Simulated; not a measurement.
**Eigenvalues along a path: CdP (FeSe-type layer)**

```
Cd P
1.0
     4.25467    0.00000    0.00000
     0.00000    4.25467    0.00000
     0.00000    0.00000   18.91170
Cd P
2 2
Direct
  0.00000 0.00000 0.50000
  0.50000 0.50000 0.50000
  0.00000 0.50000 0.57698
  0.50000 0.00000 0.42302
```

The layer was relaxed from a prototype, whose stability wasn't tested.

All numbers are LDA results (scalar-relativistic) from the program, with a Γ-centred 8×8×1 k mesh, Fermi–Dirac smearing of 0.02 eV, no spin polarisation. Methods: LAPW: all electrons, basis error target 1 meV/atom.

Path points, in fractions of the reciprocal vectors: Γ (0.000, 0.000, 0.000), X (0.000, 0.500, 0.000), M (0.500, 0.500, 0.000). Levels in eV from the Fermi level; bands 17 to 38, counted from the lowest band of the run. The gap is zero.

```
# k(1/Å) point b17 b18 b19 b20 b21 b22 b23 b24 b25 b26 b27 b28 b29 b30 b31 b32 b33 b34 b35 b36 b37 b38
0.000 Γ -10.94 -10.57 -9.09 -8.72 -8.72 -8.56 -8.10 -8.10 -7.89 -7.84 -7.53 -7.38 -2.66 -1.73 -1.73 0.28 0.69 0.69 2.22 2.71 3.17 5.12
0.105 - -10.92 -10.56 -9.07 -8.71 -8.71 -8.54 -8.15 -8.11 -7.90 -7.85 -7.47 -7.41 -2.68 -1.97 -1.68 0.30 0.53 0.68 2.39 2.84 3.31 5.22
0.211 - -10.86 -10.53 -9.03 -8.69 -8.68 -8.48 -8.24 -8.14 -7.92 -7.89 -7.50 -7.33 -2.74 -2.53 -1.53 0.19 0.31 0.65 2.62 3.12 3.88 5.28
0.316 - -10.76 -10.49 -8.96 -8.65 -8.64 -8.40 -8.32 -8.18 -7.95 -7.95 -7.64 -7.19 -3.14 -2.86 -1.30 -0.14 0.28 0.59 2.74 3.38 4.76 5.21
0.422 - -10.65 -10.45 -8.87 -8.58 -8.56 -8.38 -8.29 -8.23 -8.02 -8.00 -7.81 -7.12 -3.65 -3.07 -1.02 -0.36 0.20 0.49 2.81 3.54 5.07 5.61
0.527 - -10.55 -10.41 -8.76 -8.51 -8.46 -8.40 -8.30 -8.18 -8.06 -8.05 -7.98 -7.16 -3.96 -3.35 -0.71 -0.44 0.07 0.34 2.90 3.54 5.21 5.73
0.633 - -10.47 -10.40 -8.63 -8.42 -8.39 -8.38 -8.36 -8.21 -8.16 -8.13 -7.87 -7.34 -4.03 -3.65 -0.40 -0.39 -0.10 0.14 3.03 3.40 5.46 5.95
0.738 X -10.42 -10.42 -8.50 -8.50 -8.35 -8.35 -8.30 -8.30 -8.20 -8.20 -7.60 -7.60 -3.90 -3.90 -0.26 -0.26 -0.11 -0.11 3.21 3.21 5.78 5.78
0.844 - -10.41 -10.41 -8.53 -8.53 -8.36 -8.36 -8.30 -8.30 -8.15 -8.15 -7.58 -7.58 -3.88 -3.88 -0.35 -0.35 -0.26 -0.26 3.45 3.45 5.65 5.65
0.949 - -10.39 -10.39 -8.60 -8.60 -8.41 -8.41 -8.23 -8.23 -8.09 -8.09 -7.54 -7.54 -3.82 -3.82 -0.81 -0.81 -0.36 -0.36 3.97 3.97 5.19 5.19
1.055 - -10.36 -10.36 -8.69 -8.69 -8.43 -8.43 -8.15 -8.15 -8.03 -8.03 -7.48 -7.48 -3.73 -3.73 -1.32 -1.32 -0.52 -0.52 4.46 4.46 4.76 4.76
1.160 - -10.34 -10.34 -8.76 -8.76 -8.42 -8.42 -8.08 -8.08 -7.99 -7.99 -7.41 -7.41 -3.68 -3.68 -1.72 -1.72 -0.74 -0.74 4.42 4.42 4.78 4.78
1.266 - -10.31 -10.31 -8.82 -8.82 -8.40 -8.40 -8.02 -8.02 -7.96 -7.96 -7.34 -7.34 -3.69 -3.69 -1.89 -1.89 -1.02 -1.02 4.25 4.25 4.84 4.84
1.371 - -10.30 -10.30 -8.86 -8.86 -8.38 -8.38 -7.99 -7.99 -7.94 -7.94 -7.29 -7.29 -3.75 -3.75 -1.84 -1.84 -1.33 -1.33 4.18 4.18 4.80 4.80
1.477 M -10.29 -10.29 -8.88 -8.88 -8.37 -8.37 -7.97 -7.97 -7.94 -7.94 -7.27 -7.27 -3.79 -3.79 -1.64 -1.64 -1.59 -1.59 4.17 4.17 4.76 4.76
1.626 - -10.31 -10.30 -8.89 -8.81 -8.42 -8.35 -8.01 -7.99 -7.98 -7.93 -7.41 -7.20 -3.74 -3.69 -2.11 -1.51 -1.50 -1.07 4.12 4.28 4.78 4.87
1.775 - -10.37 -10.31 -8.91 -8.64 -8.51 -8.31 -8.09 -8.08 -8.01 -7.89 -7.76 -7.07 -3.58 -3.45 -2.46 -1.23 -1.16 -0.54 4.18 4.54 4.79 4.99
1.924 - -10.47 -10.36 -8.94 -8.55 -8.38 -8.35 -8.24 -8.11 -8.11 -8.03 -7.85 -7.01 -3.32 -3.20 -2.60 -0.83 -0.72 -0.10 4.45 4.72 4.80 4.93
2.073 - -10.62 -10.42 -8.97 -8.50 -8.49 -8.48 -8.30 -8.14 -8.04 -8.03 -7.76 -7.06 -2.97 -2.93 -2.50 -0.35 -0.28 0.19 4.22 4.30 4.90 5.18
2.223 - -10.78 -10.50 -9.01 -8.67 -8.60 -8.43 -8.37 -8.09 -7.95 -7.93 -7.60 -7.22 -2.80 -2.45 -2.21 0.13 0.14 0.32 3.46 3.58 4.11 5.14
2.372 - -10.90 -10.55 -9.06 -8.72 -8.69 -8.52 -8.20 -8.10 -7.90 -7.87 -7.44 -7.42 -2.69 -1.96 -1.88 0.32 0.51 0.53 2.60 2.98 3.42 5.31
2.521 Γ -10.94 -10.57 -9.09 -8.72 -8.72 -8.56 -8.10 -8.10 -7.89 -7.84 -7.53 -7.38 -2.66 -1.73 -1.73 0.28 0.69 0.69 2.22 2.71 3.17 5.12
```

Time and hardware: the run behind this (4 atoms in its input) took 89 s (wall time) on 2 threads of Arm Neoverse V2, with a peak memory of 0.63 GiB. The command was `dft run input.yaml --threads 2 --pin off --max-ram 5120MiB --backend cpu --events-out ev --progress --plain --runs-dir out`. The host was shared, so the time is rough. The program was a development build.
